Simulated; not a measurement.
Relaxing tantalum (beta-Sn type)

All numbers below come from DFT, PBEsol, plane waves (420 eV) with PAW, scalar-relativistic. The PAW files were generated under PBE, with cores re-solved for the functional.

k-point mesh 13×13×9, Fermi-Dirac smearing 0.1 eV, no spin polarisation. Cell and atoms relax.

Starting structure:

```
Ta
1.0
    -2.58974    2.58974    1.41400
     2.58974   -2.58974    1.41400
     2.58974    2.58974   -1.41400
Ta
2
Direct
  0.00000 0.00000 0.00000
  0.75000 0.25000 0.50000
```

**Question.** What cell does the relaxation end in?

**Answer.** Fddd with a = 2.842 Å, b = 5.167 Å, c = 9.826 Å; 18.04 Å³ per atom against 18.97 at the start (-4.9 %).

The cell has left the beta-Sn structure type; it ends in Fddd.

**Question.** How much energy does the relaxation gain?

**Answer.** 647.9 meV per atom.

The k-point mesh keeps fewer symmetry operations than the starting structure has, so the cell can leave it.

Time and hardware: the PBEsol relaxation behind this (2 atoms in its input) took 2.9 min on 2 threads of Intel Xeon Platinum 8259CL (Skylake/Cascade Lake). The host was shared with other jobs. The program was a development build.
